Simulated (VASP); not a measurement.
A VASP 6.6.1 single-point calculation on Mg$_{2}$Ge

INCAR

```
ISIF = 2
NBANDS = 16
PREC = Accurate
ISYM = -1
IBRION = -1
LASPH = .TRUE.
LWAVE = .FALSE.
GGA = PE
ENCUT = 250
NELECT = 17.5
ISMEAR = -1
NELM = 51
LCHARG = .FALSE.
LREAL = .FALSE.
EDIFF = 1E-7
SIGMA = 0.02
NSW = 0
```

KPOINTS

```
KPOINTS created by Atomic Simulation Environment
0
Gamma
4 4 4
0 0 0
```

POSCAR

```
Ge Mg
 1.0000000000000000
     0.0000000000000000    3.1831012375449625    3.1831012375449625
     3.1831012375449625   -0.0000000000000000    3.1831012375449625
     3.1831012375449625    3.1831012375449625   -0.0000000000000000
 Ge  Mg
   1   2
Cartesian
 -0.0000000000000000  0.0000000000000000  0.0000000000000000
  1.5915506187724813  1.5915506187724813  1.5915506187724813
  4.7746518563174440  4.7746518563174440  4.7746518563174440
```

The recommended PBE PAW datasets give the neutral cell 18 valence electrons.

Command

```
mpirun -np 1 vasp_std
```

Q: How does this run end, and what does it give?

A: It converged. Results: pressure -13.1 GPa.

OSZICAR

```
N       E                     dE             d eps       ncg     rms          rms(c)
DAV:   1     0.652194116912E+02    0.65219E+02   -0.58500E+03  2088   0.101E+03
DAV:   2    -0.273390705798E+01   -0.67953E+02   -0.65848E+02  2304   0.265E+02
DAV:   3    -0.981362501679E+01   -0.70797E+01   -0.70691E+01  2544   0.646E+01
DAV:   4    -0.993684361868E+01   -0.12322E+00   -0.12321E+00  2504   0.883E+00
DAV:   5    -0.993868180361E+01   -0.18382E-02   -0.18382E-02  2536   0.106E+00    0.287E+00
DAV:   6    -0.978118441990E+01    0.15750E+00   -0.12448E-01  2432   0.180E+00    0.155E+00
DAV:   7    -0.971069168814E+01    0.70493E-01   -0.24938E-01  2320   0.280E+00    0.381E-01
DAV:   8    -0.971827925276E+01   -0.75876E-02   -0.52850E-02  2304   0.186E+00    0.290E-01
DAV:   9    -0.971193257199E+01    0.63467E-02   -0.77382E-03  2336   0.629E-01    0.695E-02
DAV:  10    -0.971154440941E+01    0.38816E-03   -0.23389E-03  2600   0.398E-01    0.250E-02
DAV:  11    -0.971155892239E+01   -0.14513E-04   -0.53294E-05  2592   0.479E-02    0.245E-02
DAV:  12    -0.971155638329E+01    0.25391E-05   -0.56938E-06  2440   0.108E-02    0.115E-02
DAV:  13    -0.971155921588E+01   -0.28326E-05   -0.89895E-06  2048   0.114E-02    0.950E-03
DAV:  14    -0.971155933354E+01   -0.11766E-06   -0.42233E-07  2912   0.686E-03    0.345E-03
DAV:  15    -0.971155959982E+01   -0.26628E-06   -0.99269E-07  2408   0.927E-03    0.248E-03
DAV:  16    -0.971155956219E+01    0.37630E-07   -0.47113E-08  1200   0.143E-03
   1 F= -.97115596E+01 E0= -.97091466E+01  d E =-.482597E-02
```

The cell is charged and sits in a uniform background.

On sound settings PBE gives a gap of 0.14 eV on its mesh and a pressure of 1.2 GPa for the intended cell.

The VASP run behind this (3 atoms in its input) took 15 s of wall time on one MPI rank of Intel Xeon Platinum 8488C. The host was shared with other jobs.
